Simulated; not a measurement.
Is this BN structure stable?

It comes from a database structure that was distorted and then relaxed.

The calculation used DFT PBE, scalar-relativistic, plane waves, PAW. The final run on the 4-atom cell used 420 eV, a Γ-centred 12×12×4 mesh, 0.02 eV smearing and no spin polarisation.

Space group P6_3/mmc (No. 194). a = 2.512 Å, b = 2.512 Å, c = 8.334 Å, α = 90.00°, β = 90.00°, γ = 120.00°
| atom | site | symmetry | x | y | z |
| --- | --- | --- | --- | --- | --- |
| B | 2d | -6m2 | 0.6667 | 0.3333 | 0.2500 |
| N | 2c | -6m2 | 0.3333 | 0.6667 | 0.2500 |

Energies over the elements count from the elements' standard structures at the same level (N₂ as a molecule), with no fitted energy shifts.

Question: These tests were run: energy against the elements; phonons on a 3×3×1 q mesh. What do they show?

Answer:

```csv
test,result
energy against the elements,−1.252 eV/atom
phonons on a 3×3×1 q mesh,"no imaginary mode on the mesh, but the interpolation dips to 21i cm⁻¹ between its points"
```

It fails none of these tests outright. Competing phases weren't compared here. Undecided: phonons on a 3×3×1 q mesh (too near zero for this accuracy).

Weakly bound directions are ill-defined at this level, which has no dispersion term. The run for the phonons used a 12×12×4 k mesh.

Wall-clock times, where recorded: PBE single point (4 atoms), 5 s; PBE cell relaxation (3 runs, 4 atoms), 4.9 to 84 s each; PBE phonon run, 2.3 min. They ran on one thread of Intel Xeon at 2.7 GHz. Each time covers all that its run computed. The hosts were shared, so the times are rough. The program was a development build.
